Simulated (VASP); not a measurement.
# In2SbAs (R3m) in VASP: notebook, part 2 of 2

VASP 6.6.1. The steps go on from the part before.

### 3 Band structure, LDA

This run uses another cell than the first one, of 30.37 Å³/atom, 0.954 times its volume.

INCAR reads:

```
  PREC = Accurate
  ENCUT = 300
  EDIFF = 1E-6
  ISMEAR = 0
  SIGMA = 0.02
  LREAL = False
  LASPH = True
  NELM = 60
  ALGO = Normal
  ISIF = 2
  LWAVE = False
  LCHARG = False
  NBANDS = 26
```

KPOINTS reads:

```
regular mesh
0
Gamma
  5 5 5
```

POSCAR reads:

```
In2SbAs                                 
1.0
   -0.0000000001     -3.1236172826     -3.1236172824
   -3.1236172826     -0.0000000001     -3.1236172824
    3.1093006686      3.1093006686     -6.2329179607
  In              Sb              As            
     2     1     1
Direct
     0.6298631431958572    0.6298631431958573    0.1104105704122816
     0.1201439509160650    0.1201439509160650    0.6395681472519469
     0.5005944767436569    0.5005944767436569    0.4982165697690497
     0.9993984291444209    0.9993984291444209    0.0018047125667219
```

KPOINTS_OPT reads:

```
path GLB1,BZGX,QFP1Z,LP
15
line-mode
reciprocal
 0.0000000000  0.0000000000  0.0000000000  G
 0.0000000000 -0.5000000000  0.0000000000  L

 0.0000000000 -0.5000000000  0.0000000000  L
 0.3749999999 -0.3125000000  0.1875000000  B1

 0.3125000000 -0.3125000000  0.5000000000  B
 0.0000000000  0.0000000000  0.5000000000  Z

 0.0000000000  0.0000000000  0.5000000000  Z
 0.0000000000  0.0000000000  0.0000000000  G

 0.0000000000  0.0000000000  0.0000000000  G
 0.3437500000 -0.3437500000  0.0000000000  X

 0.3437500000 -0.3125000000  0.3437500000  Q
 0.5000000000  0.0000000000  0.5000000000  F

 0.5000000000  0.0000000000  0.5000000000  F
 0.4687500001  0.0000000000  0.6562500000  P1

 0.4687500001  0.0000000000  0.6562500000  P1
 0.0000000000  0.0000000000  0.5000000000  Z

 0.0000000000 -0.5000000000  0.0000000000  L
 0.0000000000 -0.4687500001  0.3437500000  P
```

Potentials or basis: VASP PAW LDA potentials, release 64 (In_d, Sb, As).

Run with:

```sh
> cat potpaw_LDA.64/In_d/POTCAR potpaw_LDA.64/Sb/POTCAR potpaw_LDA.64/As/POTCAR > POTCAR
> mpirun -np 1 vasp_std > vasp.out
```

OUTCAR:

```text
PREC = Accurate
   ENCUT = 300
   EDIFF = 1E-6
   ISMEAR = 0
   LREAL = False
   LASPH = True
   NELM = 60
   ISIF = 2

 ion  position               nearest neighbor table
   1  0.630  0.630  0.110-   4 2.67   4 2.67   4 2.67   3 2.79
   2  0.120  0.120  0.640-   4 2.60   3 2.75   3 2.75   3 2.75
   3  0.501  0.501  0.498-   2 2.75   2 2.75   2 2.75   1 2.79
   4  0.999  0.999  0.002-   2 2.60   1 2.67   1 2.67   1 2.67

  LATTYP: Found a trigonal (rhomboedric) cell.
 ALAT       =     7.6278940438
 COS(alpha) =     0.8323103221

  Lattice vectors:

 A1 = (   3.1093006687,   6.2329179512,  -3.1093006783)
 A2 = (   6.2329179512,   3.1093006687,  -3.1093006783)
 A3 = (   3.1093006686,   3.1093006686,  -6.2329179607)

Analysis of symmetry for initial positions (statically):
=====================================================================
 Subroutine PRICEL returns:
 Original cell was already a primitive cell.

 Routine SETGRP: Setting up the symmetry group for a
 trigonal (rhombohedral) supercell.

 Subroutine GETGRP returns: Found  6 space group operations
 (whereof  6 operations were pure point group operations)
 out of a pool of 12 trial point group operations.

The static configuration has the point symmetry C_3v.

Analysis of symmetry for dynamics (positions and initial velocities):
=====================================================================
 Subroutine PRICEL returns:
 Original cell was already a primitive cell.

 Routine SETGRP: Setting up the symmetry group for a
 trigonal (rhombohedral) supercell.

 Subroutine GETGRP returns: Found  6 space group operations
 (whereof  6 operations were pure point group operations)
 out of a pool of 12 trial point group operations.

The dynamic configuration has the point symmetry C_3v.

 Subroutine INISYM returns: Found  6 space group operations
 (whereof  6 operations are pure point group operations),
 and found     1 'primitive' translations

----------------------------------------------------------------------------------------

                                     Primitive cell

  volume of cell :     121.4893

  direct lattice vectors                    reciprocal lattice vectors
    -0.000000000 -3.123617283 -3.123617282     0.079943389 -0.240198264 -0.079943389
    -3.123617283 -0.000000000 -3.123617282    -0.240198264  0.079943389 -0.079943389
     3.109300669  3.109300669 -6.232917961     0.080311485  0.080311485 -0.080311485

  length of vectors
     4.417461925  4.417461925  7.627894048     0.265475228  0.265475228  0.139103572

  position of ions in fractional coordinates (direct lattice)
     0.629863143  0.629863143  0.110410570
     0.120143951  0.120143951  0.639568147
     0.500594477  0.500594477  0.498216570
     0.999398429  0.999398429  0.001804713

  ion indices of the primitive-cell ions
   primitive index   ion index
                 1           1
                 2           2
                 3           3
                 4           4

----------------------------------------------------------------------------------------

 KPOINTS: regular mesh

Automatic generation of k-mesh.
 Grid dimensions read from file:
 generate k-points for:    5    5    5

 Generating k-lattice:

  Cartesian coordinates                     Fractional coordinates (reciprocal lattice)
     0.015988678 -0.048039653 -0.015988678     0.200000000  0.000000000 -0.000000000
    -0.048039653  0.015988678 -0.015988678     0.000000000  0.200000000 -0.000000000
     0.016062297  0.016062297 -0.016062297     0.000000000  0.000000000  0.200000000

  Length of vectors
     0.053095046  0.053095046  0.027820714

  Shift w.r.t. Gamma in fractional coordinates (k-lattice)
     0.000000000  0.000000000  0.000000000

 Subroutine IBZKPT returns following result:
 ===========================================

 Found     19 irreducible k-points:

 Following reciprocal coordinates:
            Coordinates               Weight
  0.000000  0.000000  0.000000      1.000000
  0.200000  0.000000 -0.000000      6.000000
  0.400000  0.000000  0.000000      6.000000
  0.200000  0.200000 -0.000000      6.000000
  0.400000  0.200000  0.000000     12.000000
 -0.400000  0.200000 -0.000000     12.000000
[... 11 lines left out ...]
 -0.000000 -0.000000  0.400000      2.000000
 -0.200000 -0.000000  0.400000      6.000000
   k-points           NKPTS =     19   k-points in BZ     NKDIM =     19   number of bands    NBANDS=     26
   number of dos      NEDOS =    301   number of ions     NIONS =      4
   total plane-waves  NPLWV =  37632
   dimension x,y,z NGX =    28 NGY =   28 NGZ =   48
   dimension x,y,z NGXF=    56 NGYF=   56 NGZF=   96
   ions per type =               2   1   1
   NGX,Y,Z   is equivalent  to a cutoff of  10.54, 10.54, 10.46 a.u.
   NGXF,Y,Z  is equivalent  to a cutoff of  21.07, 21.07, 20.92 a.u.
 SYSTEM =  unknown system
   PREC   = accura    normal or accurate (medium, high low for compatibility)
   ISTART =      0    job   : 0-new  1-cont  2-samecut
   ICHARG =      2    charge: 1-file 2-atom 10-const
   ISPIN  =      1    spin polarized calculation?
   LNONCOLLINEAR =      F non collinear calculations
   LSORBIT =      F    spin-orbit coupling
   LASPH  =      T    aspherical Exc in radial PAW
   ENCUT  =  300.0 eV  22.05 Ry    4.70 a.u.   6.24  6.24 10.77*2*pi/ulx,y,z
   NELM   =     60;   NELMIN=  2; NELMDL= -5     # of ELM steps
   EDIFF  = 0.1E-05   stopping-criterion for ELM
   LREAL  =      F    real-space projection
   EDIFFG = 0.1E-04   stopping-criterion for IOM
   NSW    =      0    number of steps for IOM
   IBRION =     -1    ionic relax: 0-MD 1-quasi-New 2-CG
   NFREE  =      0    steps in history (QN), initial steepest desc. (CG)
   ISIF   =      2    stress and relaxation
   ISYM   =      2    0-nonsym 1-usesym 2-fastsym
   POTIM  = 0.5000    time-step for ionic-motion
   TEBEG  =    0.0;   TEEND  =   0.0 temperature during run
   PSTRESS=    0.0 pullay stress
   NELECT =      36.0000    total number of electrons
   NUPDOWN=      -1.0000    fix difference up-down
   EMIN   =  10.00;   EMAX   =-10.00  energy-range for DOS
   EFERMI =   0.00;   METHOD = LEGACY
   ISMEAR =     0;   SIGMA  =   0.02  broadening in eV -4-tet -1-fermi 0-gaus
   EFERMI_NEDOS =   21; number of points for ismear=-14 and -15
   IALGO  =     38    algorithm
   IMIX   =      4    mixing-type and parameters
     AMIX     =   0.40;   BMIX     =  1.00
     AMIX_MAG =   1.60;   BMIX_MAG =  1.00
  volume/ion in A,a.u.               =      30.37       204.96
  Fermi-wavevector in a.u.,A,eV,Ry     =   1.091431  2.062506 16.207558  1.191222
  Thomas-Fermi vector in A             =   2.227676
   LORBIT       =      0    0 simple, 1 ext, 2 COOP (PROOUT), +10 PAW based schemes
   GGA     = CA    functional components
   LHFCALC =     F    Hartree Fock is set to
   AEXX    =    0.0000 exact exchange contribution
   IVDW    =     0    specifies the selected vdW correction
   LEPSILON=     F    determine dielectric tensor
   LRPA    =     F    only Hartree local field effects (RPA)
 non-spin polarized calculation
 Gauss-broadening in eV      SIGMA  =   0.02
  energy-cutoff  :      300.00
  volume of cell :      121.49
 maximum number of plane-waves:      1444
 NGX is ok and might be reduce to    28
   NGX = 13   NGY = 13   NGZ = 21

 number of electron      35.9999998 magnetization

 Free energy of the ion-electron system (eV)
  ---------------------------------------------------
  ext. energy  EPLUGINS =         0.00000000
  ---------------------------------------------------
  free energy    TOTEN  =       -17.08950882 eV

  energy without entropy =      -17.08929286  energy(sigma->0) =      -17.08940084

 E-fermi :   4.9677     XC(G=0):  -9.2468

 val. band max:        4.8512254992   @ k =  -0.0000  -0.0000   0.2000
 cond. band min:       4.9690397103   @ k =   0.0000   0.0000   0.0000
 fundamental gap:      0.1178142111
 Fermi energy:         4.9677448859

 k-point     1 :       0.0000    0.0000    0.0000
  band No.  band energies     occupation
      1      -9.8427      2.00000
      2      -9.7611      2.00000
      3      -9.7611      2.00000
      4      -9.6772      2.00000
      5      -9.6772      2.00000
      6      -9.6454      2.00000
[... 540 lines left out ...]
     25      10.1326      0.00000
     26      10.3305      0.00000

------------------------ aborting loop because EDIFF is reached ----------------------------------------

  FORCE on cell =-STRESS in cart. coord.  units (eV):
  Direction    XX          YY          ZZ          XY          YZ          ZX
  --------------------------------------------------------------------------------------
  -------------------------------------------------------------------------------------
  Total        0.0259660      0.0259660      0.0259660      0.0174150     -0.0174150     -0.0174150
  in kB        0.3424351      0.3424351      0.3424351      0.2296653     -0.2296653     -0.2296653
  external PRESSURE =       0.3424351 kB  Pullay stress =       0.0000000 kB

 VOLUME and BASIS-vectors are now :
 -----------------------------------------------------------------------------
  energy-cutoff  :      300.00
  volume of cell :      121.49
      direct lattice vectors                 reciprocal lattice vectors
    -0.000000000 -3.123617283 -3.123617282     0.079943389 -0.240198264 -0.079943389
    -3.123617283 -0.000000000 -3.123617282    -0.240198264  0.079943389 -0.079943389
     3.109300669  3.109300669 -6.232917961     0.080311485  0.080311485 -0.080311485

 POSITION                                       TOTAL-FORCE (eV/Angst)
 -----------------------------------------------------------------------------------
     -1.62415     -1.62415     -4.62308        -0.003838     -0.003838      0.003838
      1.61333      1.61333     -4.73694        -0.004741     -0.004741      0.004741
     -0.01456     -0.01456     -6.23267         0.003524      0.003524     -0.003524
     -3.11613     -3.11613     -6.25473         0.005055      0.005055     -0.005055
 -----------------------------------------------------------------------------------
    total drift:                                0.000070      0.000070     -0.000055

  FREE ENERGIE OF THE ION-ELECTRON SYSTEM (eV)
  ---------------------------------------------------
  free  energy   TOTEN  =       -17.0895088171 eV

  energy  without entropy=      -17.0892928564  energy(sigma->0) =      -17.08940084
```

It took 2.6 min on 1 thread of Intel Xeon Platinum 8259CL at 2.50GHz (Skylake/Cascade Lake), shared host; peak memory 0.19 GiB.

What came out:

| Quantity | Value |
| --- | --- |
| Free energy | -17.0895 eV |
| Pressure | 0.0 GPa |
| Largest force | 0.009 eV/Å |
| Band gap along the path | none (metal or under the smearing width) |

Forces on the atoms (eV/Å):
```
In  -0.004 -0.004  0.004
In  -0.005 -0.005  0.005
Sb   0.004  0.004 -0.004
As   0.005  0.005 -0.005
```

Levels at the corners of the path, in eV from the Fermi level:
```csv
point,band 16,band 17,band 18,band 19,band 20,band 21
Γ,-0.90,-0.20,0.00,0.00,0.85,3.15
L,-2.90,-2.28,-1.65,1.41,2.01,3.56
L,-2.90,-2.28,-1.65,1.41,2.01,3.56
B1,-3.22,-2.16,-1.90,1.90,2.04,3.79
B,-3.22,-2.16,-1.90,1.90,2.04,3.79
Z,-1.20,-0.35,-0.35,0.14,1.42,3.81
Z,-1.20,-0.35,-0.35,0.14,1.42,3.81
Γ,-0.90,-0.20,0.00,0.00,0.85,3.15
Γ,-0.90,-0.20,0.00,0.00,0.85,3.15
X,-3.18,-2.24,-1.90,1.72,2.68,3.48
Q,-3.18,-2.24,-1.90,1.72,2.68,3.48
F,-2.53,-1.18,-1.11,0.37,1.18,1.39
F,-2.53,-1.18,-1.11,0.37,1.18,1.39
P1,-2.53,-1.83,-1.23,0.89,1.41,1.66
P1,-2.53,-1.83,-1.23,0.89,1.41,1.66
Z,-1.20,-0.35,-0.35,0.14,1.42,3.81
L,-2.90,-2.28,-1.65,1.41,2.01,3.56
P,-2.53,-1.83,-1.23,0.89,1.41,1.66
```

Caveat: spin-orbit coupling is left out, which moves the levels of the heavy elements.
